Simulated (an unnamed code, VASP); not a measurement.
# Cross-check of Si between VASP and the unnamed code

One calculation is typed for both programs; each brings its own data sets. How far apart do they land? The cell is taken from a series of runs on this material, whose earlier steps may have relaxed, scaled, displaced or heated it; both programs get it as it stands.

Program: the unnamed code. Level of theory: plane waves, with VASP 6.6.1 beside it; PBEsol. Results are calculated unless marked as measured.

## 1. The starting structure

The cell holds 122 atoms: 122 Si. Cell: a = 30.148 Å, b = 30.148 Å, c = 18.140 Å, α = 90.0°, β = 90.0°, γ = 120.0°. It derives from Si (silicene). Vacuum lies along c.

## 2. The unnamed code: single point, PBEsol

The unnamed code runs on its default PAW (the set named soft_2) files.

With cell and atoms fixed, the geometry can't cause a difference; cores, projectors, grids and the points listed under the comparison can.

Input file input.yaml:

```yaml
crystal:
  lattice:
    - [30.1476, 0.0, 0.0]
    - [-15.0738, 26.10859, 0.0]
    - [0.0, 0.0, 18.14]
  atoms:
    - { symbol: Si, position: [0.08114, 0.84863, 0.42459] }
    - { symbol: Si, position: [0.08986, 0.78779, 0.3499] }
    - { symbol: Si, position: [0.14509, 0.00878, 0.43701] }
    - { symbol: Si, position: [0.14572, 0.93411, 0.3964] }
    - { symbol: Si, position: [0.10586, 0.63682, 0.352] }
    - { symbol: Si, position: [0.11588, 0.57925, 0.43414] }
    - { symbol: Si, position: [0.14978, 0.78486, 0.42976] }
    - { symbol: Si, position: [0.16055, 0.71455, 0.40534] }
    - { symbol: Si, position: [0.22094, 0.94032, 0.43718] }
    - { symbol: Si, position: [0.22619, 0.86596, 0.42828] }
    - { symbol: Si, position: [0.13464, 0.44213, 0.43059] }
    - { symbol: Si, position: [0.12456, 0.36733, 0.37367] }
    - { symbol: Si, position: [0.19528, 0.58117, 0.42949] }
    - { symbol: Si, position: [0.19433, 0.51518, 0.35982] }
    - { symbol: Si, position: [0.23209, 0.71357, 0.44729] }
    - { symbol: Si, position: [0.24832, 0.66056, 0.37135] }
    - { symbol: Si, position: [0.30511, 0.87357, 0.44573] }
    - { symbol: Si, position: [0.30649, 0.79614, 0.46032] }
    - { symbol: Si, position: [0.37254, 0.02727, 0.45751] }
    - { symbol: Si, position: [0.37884, 0.9541, 0.42304] }
    - { symbol: Si, position: [0.07332, 0.08811, 0.41444] }
    - { symbol: Si, position: [0.06802, 0.00933, 0.42501] }
    - { symbol: Si, position: [0.13114, 0.21718, 0.43888] }
    - { symbol: Si, position: [0.14188, 0.16081, 0.35709] }
    - { symbol: Si, position: [0.20188, 0.3806, 0.42264] }
    - { symbol: Si, position: [0.20275, 0.30488, 0.45206] }
    - { symbol: Si, position: [0.26934, 0.53194, 0.4224] }
    - { symbol: Si, position: [0.2813, 0.46046, 0.42296] }
    - { symbol: Si, position: [0.32033, 0.68288, 0.44339] }
    - { symbol: Si, position: [0.34281, 0.61658, 0.42839] }
[... 86 atom lines left out ...]
    - { symbol: Si, position: [0.04158, 0.49738, 0.4485] }
    - { symbol: Si, position: [0.04771, 0.42173, 0.44801] }
    - { symbol: Si, position: [0.98598, 0.13672, 0.44141] }
    - { symbol: Si, position: [0.99074, 0.06946, 0.38936] }
    - { symbol: Si, position: [0.06206, 0.29205, 0.4398] }
    - { symbol: Si, position: [0.05558, 0.21484, 0.39801] }
kpoints:
  mp_grid: { grid: [3, 3, 1] }
hamiltonian:
  xc: pbesol
scf:
  occupations: { method: fermi_dirac, width: 0.05 }
output:
  forces: true
  eigenvalues: true
  write_density: true
  write_potential: true
  volumetric_format: npy
```

Command:

```sh
> dft run input.yaml --threads 11 --pin off --max-ram 102400MiB --backend cuda --events-out ev --progress --plain --runs-dir out
```

Numbers of over 12 decimals in the logs are rounded to 6 here.

The log of the run:

```text
Engine: dft, x86_64-unknown-linux-gnu
Pseudopotentials: kind: paw
Pseudopotential: Si, paw, valence charge 4, recommended cutoff 420 eV (normal), Si.paw
Functional definition: PBEsol
  exchange = pbesol_x
  correlation = pbesol_c
GPU FFT provider: cuFFT
GPU libraries: cuBLAS 13.8.2, cuFFT 12.4.0, cuSOLVER 12.3.4
Crystal: 122 atoms, lattice volume = 14278.199 Å³
Basis set: ecut = 420 eV, 279229 PW (Γ), exchange–correlation on 432×432×250 points (8 copies of the dense FFT grid, shifted against one another)
Bands: 366, of which v1, the nominal top of the filled ones, is band 244 counted from 1 (243 counted from 0)
Symmetry: 1 space group operations
Space group: P1 (ITA 1), of the structure as read, at distance tolerance 2.4e-4 Å
k-points: 5 of 9 (time reversal used)
Non-local potential: Si, projectors of the file, l = 0: 2, l = 1: 2, l = 2: 2
PAW form: soft (Blöchl's): semilocal exchange-correlation on the pseudo side does not see the compensation charge
PAW frozen core: Si, regenerated for the run's functional, and the local potential with it (the file was generated under x = pbe(κ = 0.804, μ = 0.219515), c = pbe(β = 0.066725))
PAW one-centre angular grid: Si, 110 points (default); XC on 64 Gauss nodes
Initial density: superposition of atomic densities (neutral atoms: chi_scale 0, normalization atom), corrected by the library's trained network
Initial wavefunctions: pseudopotential atomic-orbital guess
GPU buffer pool allocated for 5832000 grid points (all kernels)
GPU transforms: local potential and band sums: pruned to the plane-wave sphere, on 216×216×125
GPU projectors: on the FFT box's points about the atoms, with room for 940132 of them (8 bands a pass); a geometry past the room, sums that fail their trial, or a want of GPU memory keeps the tables, and a block in half precision can take them where they are the faster
Functional: x = pbesol(κ = 0.804, μ = 0.123457), c = pbesol(β = 0.046)
SCF iter   1: F=—  HF=-75715.486583 eV  |F-HF|=—  |Δ(HF+E_count)|=         —  Δρ=2.06e-3  dr2=2.12e0  ethr=1.77e-3  ⟨swp⟩=7.0  Hψ=9348  notcnv=0  defer=279
preconditioner: auto → LDOS  [metal: Δε(μ)=0.072 eV  Ē_g=6.500 eV  σ=0.050 eV  W_gap=0.35  n_scr=926 (ndim 8)  ℏωp=6.9 eV  f_vac=0.694  D(μ)=17.18/eV (n_scr^D=26)  β→1.0]
SCF iter   2: F=—  HF=-75715.731943 eV  |F-HF|=—  |Δ(HF+E_count)|=   2.45e-1  Δρ=1.70e-3  dr2=3.04e0  ethr=4.35e-4  ⟨swp⟩=3.4  Hψ=3792  notcnv=0  defer=366
SCF iter   3: F=—  HF=-75715.301777 eV  |F-HF|=—  |Δ(HF+E_count)|=   4.30e-1  Δρ=4.00e-4  dr2=1.70e-1  ethr=4.35e-4  ⟨swp⟩=4.6  Hψ=2584  notcnv=0  defer=366
SCF iter   4: F=—  HF=-75715.284898 eV  |F-HF|=—  |Δ(HF+E_count)|=   1.69e-2  Δρ=1.52e-4  dr2=1.77e-2  ethr=3.48e-5  ⟨swp⟩=2.6  Hψ=2992  notcnv=0  defer=362
SCF iter   5: F=—  HF=-75715.284067 eV  |F-HF|=—  |Δ(HF+E_count)|=   8.32e-4  Δρ=5.84e-5  dr2=1.81e-3  ethr=3.63e-6  ⟨swp⟩=2.4  Hψ=2817  notcnv=0  defer=354
SCF iter   6: F=—  HF=-75715.282066 eV  |F-HF|=—  |Δ(HF+E_count)|=   2.00e-3  Δρ=2.47e-5  dr2=2.53e-4  ethr=3.70e-7  ⟨swp⟩=2.0  Hψ=2123  notcnv=0  defer=354
SCF iter   7: F=—  HF=-75715.285443 eV  |F-HF|=—  |Δ(HF+E_count)|=   3.38e-3  Δρ=1.14e-5  dr2=6.50e-5  ethr=5.19e-8  ⟨swp⟩=2.0  Hψ=2266  notcnv=0  defer=354
SCF iter   8: F=—  HF=-75715.283801 eV  |F-HF|=—  |Δ(HF+E_count)|=   1.64e-3  Δρ=5.04e-6  dr2=1.35e-5  ethr=1.33e-8  ⟨swp⟩=2.0  Hψ=2151  notcnv=0  defer=354
SCF iter   9: F=—  HF=-75715.283804 eV  |F-HF|=—  |Δ(HF+E_count)|=   2.47e-6  Δρ=2.37e-6  dr2=2.92e-6  ethr=2.77e-9  ⟨swp⟩=2.0  Hψ=2444  notcnv=0  defer=354
SCF iter  10: F=—  HF=-75715.283805 eV  |F-HF|=—  |Δ(HF+E_count)|=   9.07e-7  Δρ=1.08e-6  dr2=5.63e-7  ethr=5.98e-10  ⟨swp⟩=2.0  Hψ=2423  notcnv=0  defer=354
SCF iter  11: F=—  HF=-75715.283805 eV  |F-HF|=—  |Δ(HF+E_count)|=   3.59e-7  Δρ=4.72e-7  dr2=1.06e-7  ethr=1.15e-10  ⟨swp⟩=2.0  Hψ=2544  notcnv=0  defer=354
SCF iter  12: F=-75715.283805 eV  HF=-75715.283805 eV  |F-HF|=5.71e-8  |Δ(HF+E_count)|=   1.25e-7  Δρ=2.24e-7  dr2=1.77e-8  ethr=2.05e-11  ⟨swp⟩=28.8  Hψ=17874  notcnv=0
SCF 1 converged in 12 iterations: F = -75715.283805 eV  dr2 = 1.77e-8
  greatest PAW one-centre occupation: 0.698 electrons in one spin orbital (limit 2), on the Si atom at site 33 (counted from 0), in its partial waves of l = 0
[...]
k-point 2: bands = [... 240 lower, -3.0758, -3.0177, -2.9758, -2.8775, -2.7984, -2.6851, -2.5752, -2.5133, ... 118 higher]
  k-point 4: bands = [... 240 lower, -3.0814, -3.0179, -2.9557, -2.9196, -2.7835, -2.6590, -2.5546, -2.5371, ... 118 higher]
```

Elapsed: 34 s, on 1 × NVIDIA H100 80GB HBM3 with 11 threads of AMD EPYC 7R13 (Zen 3), shared host; peak memory 3.6 GiB.

Reading the cycles: dr2 is the Hartree energy of the density residual (eV), the measure of convergence; HF is the Harris–Foulkes estimate of the energy, which meets the free energy F at convergence.

## 3. VASP: single point, PBEsol

The same cell, functional, mesh and smearing now go to VASP, with its own data sets.

Lines of VASP's logs that name or quote its potential files are left out.

Input file INCAR:

```
SYSTEM = Si
PREC = Accurate
ENCUT = 400
EDIFF = 1E-06
NELM = 120
ISMEAR = -1
SIGMA = 0.05
LREAL = Auto
ALGO = Normal
GGA = PS
NBANDS = 329
LORBIT = 11
LWAVE = .FALSE.
LCHARG = .FALSE.
ISIF = 2
LASPH = .TRUE.
GGA_COMPAT = .FALSE.
```

Input file POSCAR:

```
Si
1.0
   30.1476000000      0.0000000000      0.0000000000
  -15.0738000000     26.1085900000      0.0000000000
    0.0000000000      0.0000000000     18.1400000000
Si
122
Direct
    0.0811400000      0.8486300000      0.4245900000
    0.0898600000      0.7877900000      0.3499000000
    0.1450900000      0.0087800000      0.4370100000
    0.1457200000      0.9341100000      0.3964000000
    0.1058600000      0.6368200000      0.3520000000
    0.1158800000      0.5792500000      0.4341400000
    0.1497800000      0.7848600000      0.4297600000
    0.1605500000      0.7145500000      0.4053400000
    0.2209400000      0.9403200000      0.4371800000
    0.2261900000      0.8659600000      0.4282800000
    0.1346400000      0.4421300000      0.4305900000
    0.1245600000      0.3673300000      0.3736700000
    0.1952800000      0.5811700000      0.4294900000
    0.1943300000      0.5151800000      0.3598200000
    0.2320900000      0.7135700000      0.4472900000
    0.2483200000      0.6605600000      0.3713500000
    0.3051100000      0.8735700000      0.4457300000
    0.3064900000      0.7961400000      0.4603200000
    0.3725400000      0.0272700000      0.4575100000
    0.3788400000      0.9541000000      0.4230400000
    0.0733200000      0.0881100000      0.4144400000
    0.0680200000      0.0093300000      0.4250100000
    0.1311400000      0.2171800000      0.4388800000
    0.1418800000      0.1608100000      0.3570900000
    0.2018800000      0.3806000000      0.4226400000
    0.2027500000      0.3048800000      0.4520600000
    0.2693400000      0.5319400000      0.4224000000
    0.2813000000      0.4604600000      0.4229600000
    0.3203300000      0.6828800000      0.4433900000
    0.3428100000      0.6165800000      0.4283900000
[... 86 atom lines left out ...]
    0.0415800000      0.4973800000      0.4485000000
    0.0477100000      0.4217300000      0.4480100000
    0.9859800000      0.1367200000      0.4414100000
    0.9907400000      0.0694600000      0.3893600000
    0.0620600000      0.2920500000      0.4398000000
    0.0555800000      0.2148400000      0.3980100000
```

Input file KPOINTS:

```
Automatic mesh
0
Gamma
3 3 1
0 0 0
```

Potentials, in the order of the species: Si (PBE family, release 64).

Command:

```sh
> export OMP_NUM_THREADS=3
> mpirun -np 1 vasp_std
```

The log of the run:

```text
[banner, memory and clock lines left out]
running    1 mpi-ranks, on    1 nodes
[...]
Offloading initialized ...    1 GPUs detected
[...]
|                                                                             |
|               ----> ADVICE to this user running VASP <----                  |
|                                                                             |
|     You enforced a specific xc type in the INCAR file but a different       |
|     [... a line on the potential file left out ...]
|     I HOPE YOU KNOW WHAT YOU ARE DOING!                                     |
|                                                                             |

 LDA part: xc-table for (Slater+PW92), standard interpolation
 POSCAR, INCAR and KPOINTS ok, starting setup
[...]
entering main loop
       N       E                     dE             d eps       ncg     rms          rms(c)
DAV:   1     0.246137831442E+04    0.24614E+04   -0.11355E+05  3434   0.784E+02
DAV:   2    -0.242071495621E+03   -0.27034E+04   -0.25936E+04  4660   0.163E+02
DAV:   3    -0.599384262520E+03   -0.35731E+03   -0.35321E+03  3748   0.573E+01
DAV:   4    -0.614077448157E+03   -0.14693E+02   -0.14593E+02  4436   0.145E+01
[...]
DAV:  28    -0.594407735271E+03   -0.18582E-05   -0.44431E-08  2148   0.215E-04    0.830E-05
DAV:  29    -0.594407736751E+03   -0.14796E-05   -0.45735E-08  2092   0.185E-04    0.421E-05
DAV:  30    -0.594407736903E+03   -0.15182E-06   -0.85899E-09  1828   0.921E-05
   1 F= -.59440774E+03 E0= -.59431647E+03  d E =-.182542E+00
```

Parts of OUTCAR (step 3):

```text
  FREE ENERGIE OF THE ION-ELECTRON SYSTEM (eV)
  ---------------------------------------------------
  free  energy   TOTEN  =      -594.4077369027 eV

  energy  without entropy=     -594.2251945650  energy(sigma->0) =     -594.31646573
```

## 4. Side by side

Known differences besides the potentials themselves: the cutoff is 420 eV in the unnamed code and 400 eV in VASP (PREC = Accurate, projectors in real space); the unnamed code makes its cores anew for this functional, VASP keeps those of its PBE data sets. Total energies have different zeros and are not compared.

Forces on 10 of the 122 atoms, those with the largest forces and the largest differences (eV/Å; atoms numbered as in POSCAR):

```csv
atom,"unnamed code x, y, z","VASP x, y, z"
Si2,"-0.393, -0.102, 0.932","-0.397, -0.098, 0.915"
Si5,"-0.291, -0.644, 0.928","-0.287, -0.648, 0.913"
Si24,"0.224, -0.080, 1.485","0.226, -0.081, 1.473"
Si29,"1.654, -0.550, -0.180","1.653, -0.549, -0.175"
Si46,"0.009, 0.160, 1.164","0.014, 0.162, 1.150"
Si68,"-0.153, 0.086, 1.373","-0.153, 0.086, 1.371"
Si80,"0.168, -0.313, 1.354","0.170, -0.314, 1.349"
Si87,"-0.870, -0.289, -1.103","-0.868, -0.291, -1.096"
Si88,"0.429, -0.206, 1.625","0.429, -0.207, 1.617"
Si104,"-0.147, 0.188, 1.393","-0.146, 0.188, 1.382"
```

The forces differ by 3.8 meV/Å r.m.s., which is 0.6 % of the r.m.s. force of 0.588 eV/Å (both taken over all components). Where the cell holds vacuum, a pressure given here is an average over it and none of the material.

## 5. Results

| Property | Result |
| --- | --- |
| r.m.s. force difference (single point, PBEsol) | 0.64 % of the r.m.s. force |

**Reading.** The r.m.s. force difference is 0.64 % of the r.m.s. force (single point, PBEsol), within the 3 % picked in this series as the mark of a large difference. How closely two codes agree says nothing of how well the functional describes the real material.

[Lines on the potential files, build, host, timing and source positions are cut from VASP's logs without a mark.]

[Logs are printed without paths, hosts, clocks, repeated set-up lines and the standing remarks that a program may print on its own settings, such as how far it seeks lower states.]

[Hosts, paths, dates, database ids (printed as entryN), source tags and the programs' standing remarks are cut or masked in the printed files.]

[VASP runs that did not converge can be left out without a line of their own.]
